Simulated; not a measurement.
Theory: DFT PBE, scalar-relativistic, plane waves, PAW. Cutoff 420 eV, Γ-centred meshes of about 0.25 Å⁻¹ or finer for metals and 0.3 Å⁻¹ for insulators (2π included), Gaussian smearing. No spin polarisation.

Relaxed structures of Si₅Mo₂, with energies over the first row. Coordination counts Si atoms around Mo (those within 1.25 times the shortest such distance or 1.15 times the sum of covalent radii, 1.27 where that leaves under three).

| # | form | sites | V (Å³/atom) | coordination | ΔE (meV/atom) |
| --- | --- | --- | --- | --- | --- |
| 1 | I4/mmm | Si 4e, 2a, 4e; Mo 4e | 13.7 | Mo 10 | 0 |
| 2 | P4/mbm | Si 2d, 8i; Mo 4h | 14.6 | Mo 10 | 323 |

A further structure, relaxed alike:

```cif
data_structure
_symmetry_space_group_name_H-M 'P 1'
_symmetry_Int_Tables_number 1
_cell_length_a 5.1800
_cell_length_b 5.1800
_cell_length_c 5.1800
_cell_angle_alpha 105.464
_cell_angle_beta 105.464
_cell_angle_gamma 117.824
_cell_volume 105.27
loop_
_atom_site_label
_atom_site_type_symbol
_atom_site_fract_x
_atom_site_fract_y
_atom_site_fract_z
_atom_site_occupancy
Si1 Si 0.69992 0.30008 0.00000 1
Si2 Si 0.30008 0.69992 0.00000 1
Si3 Si 0.69992 0.69992 0.39985 1
Si4 Si 0.30008 0.30008 0.60015 1
Si5 Si 0.00000 0.00000 0.00000 1
Mo1 Mo 0.25000 0.75000 0.50000 1
Mo2 Mo 0.75000 0.25000 0.50000 1
```

**Question.** Place it among the others.

**Answer.** It is the highest, 495 meV/atom above row 1, with space group I4/mmm (No. 139) and 15.0 Å³/atom. Counting Si atoms around Mo, this cell has Mo 8 and row 1 has Mo 10. This cell holds Si–Si units of three or more atoms (shortest 2.51 Å); in row 1 the shortest Si–Si distance is 2.57 Å, near bonding range too. Si on a site of symmetry m2m has 2 Si at 2.51 Å, 4 Mo at 2.63 Å, 1 Si at 2.66 Å and 2 Si at 2.82 Å; around Si on a site of symmetry 4/mmm lie 4 Si at 2.66 Å, 8 Si at 3.21 Å and 8 Mo at 3.41 Å; Mo is surrounded by 8 Si at 2.63 Å, 2 Mo at 2.67 Å and 4 Si at 3.41 Å.

Trial moments fell under 0.15 μB along the way in I4/mmm and P4/mbm; another start might hold them. With atoms moved at random, row 1 ended within 5 meV/atom of its own energy, in a cell of lower symmetry. Other cells relaxed within their symmetry can be saddle points.

Wall-clock times, where recorded: PBE single point (3 runs, 7 to 14 atoms), 7.8 to 28 s each on one thread; PBE cell relaxation (3 runs, 7 to 14 atoms), 49 s to 2.7 min each on one thread; PBE phonon run, 11 min on 3 threads. They ran on Intel Xeon Platinum 8488C (Sapphire Rapids). Launch command of the longest: `dft run input.yaml --threads 3 --pin off --max-ram 7680MiB --backend cpu --events-out ev --progress --plain --runs-dir out`. Each time covers all that its run computed. The hosts were shared, and the program was a development build.
